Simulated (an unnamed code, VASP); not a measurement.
Two plane-wave programs on ZnS2

The input INCAR:

```
ALGO = Normal
EDIFF = 1E-6
ENCUT = 520
GGA = PE
ISIF = 2
ISMEAR = 0
LASPH = True
LCHARG = True
LELF = True
LREAL = False
LVHAR = True
LWAVE = False
NBANDS = 19
NELM = 80
PREC = Accurate
SIGMA = 0.1
```

File KPOINTS:

```
k-points
0
Gamma
  6 6 4
```

The input POSCAR:

```
ZnS2
1.0
    4.2362618700      0.0000000000      0.0000000000
   -2.1181309400      3.6687104000      0.0000000000
    0.0000000000      0.0000000000      4.0059214000
Zn S
1 2
Direct
    0.0000000000      0.0000000000      0.0000000000
    0.3333333300      0.6666666700      0.5000000000
    0.6666666700      0.3333333300      0.5000000000
```

Input for the unnamed code:

```yaml
crystal:
  lattice:
    - [4.23626187, 0.0, 0.0]
    - [-2.11813094, 3.6687104, 0.0]
    - [0.0, 0.0, 4.0059214]
  atoms:
    - { symbol: Zn, position: [0.0, 0.0, 0.0] }
    - { symbol: S, position: [0.33333333, 0.66666667, 0.5] }
    - { symbol: S, position: [0.66666667, 0.33333333, 0.5] }
basis:
  ecutwfc: 420
kpoints:
  mp_grid: { grid: [6, 6, 4] }
hamiltonian:
  xc: pbe
scf:
  occupations: { method: gaussian, width: 0.1 }
  lower_state_search: "off"
output:
  forces: true
  stress: true
  eigenvalues: true
```

Change from the starting cell: species swapped into the ErGa2 type (P6/mmm, No. 191).

Alike in both runs: task single point; functional PBE; k mesh 6 × 6 × 4; occupations gaussian, width 0.1 eV; no spin polarisation.

```csv
,VASP,unnamed code
version,VASP 6.6.1,unnamed code
potentials or method,"VASP PAW PBE potentials, release 64 (Zn, S)","scalar-relativistic, plane waves, PAW"
plane-wave cutoff (eV),520,420
valence electrons in the cell,24,24
```

|  | VASP | unnamed code | unnamed code less VASP |
| --- | --- | --- | --- |
| gap on the k mesh at the Fermi level (eV) | none | none | - |
| pressure (GPa) | -2.7 | -2.6 | +0.04 |
| largest component of the traceless stress (GPa) | 4.16 | 4.20 | +0.039 |

A gap of «none» marks a metal or a gap that the smearing closes. With one functional, cell and mesh, what is left measures potentials, basis and numerics.

Caveats: the k mesh is coarse (spacing up to 0.39 Å⁻¹), so the values aren't converged.

How long it took:

|  | unnamed code | VASP |
| --- | --- | --- |
| wall time | 1.5 s | not given |
| run on | 1 thread | 1 core |
| processor | Arm Neoverse V1 | AMD EPYC 7R43 (Zen 3) |
| launch command | `dft run input.yaml --threads 1 --pin off --max-ram 2560MiB --backend cpu --events-out ev --progress --plain --runs-dir out` | `mpirun -np 1 vasp_std > vasp.out` |

Each run was timed once on a shared host, so it is rough. A time includes anything else that the run computed. The unnamed code was a development build.
